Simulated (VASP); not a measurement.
NdTe, 4 atoms in the cell. The structure is cubic, space group Pm-3m (No. 221). The conventional cell has a = 3.778 Å, b = 3.778 Å, c = 3.778 Å, α = 90.00°, β = 90.00°, γ = 90.00°. Around Nd (site symmetry m-3m) lie 8 Te at 3.27 Å. Te (site symmetry m-3m) has 8 Nd at 3.27 Å as nearest neighbours. The cell comes from a database or a generator and needn't be the stable form of this composition.

| Item | Value |
| --- | --- |
| Program | VASP 6.6.1 |
| Task | single point |
| Functional | LDA |
| Potentials or basis | VASP PAW PBE potentials, release 64 (Nd, Te) |
| Cutoff | 520 eV |
| k mesh | 4 × 4 × 5 |
| Occupations | gaussian, width 0.05 eV |
| Spin | collinear spin, ferrimagnetic start |
| Starting moments | [3.0, -1.5, 0.0, 0.0] μB |
| Supercell matrix | [1, 1, 0, -1, 1, 0, 0, 0, 1] |
| Further INCAR settings | ALGO = Normal; EDIFF = 1e-06; NBANDS = 32 |

Potentials or basis: VASP PAW PBE potentials, release 64 (Nd, Te).

Command:

```console
$ cat potpaw_PBE.64/Nd/POTCAR potpaw_PBE.64/Te/POTCAR > POTCAR
$ mpirun -np 1 vasp_std > vasp.out
```

Hardware: 1 thread of AMD EPYC 7571 (shared host).

Problem. Estimate the wall time of this run.

Solution. Wall time 15 min on 1 thread of AMD EPYC 7571, on a shared host, peak memory 0.22 GiB. Counts: scf iterations 47, k points 18.
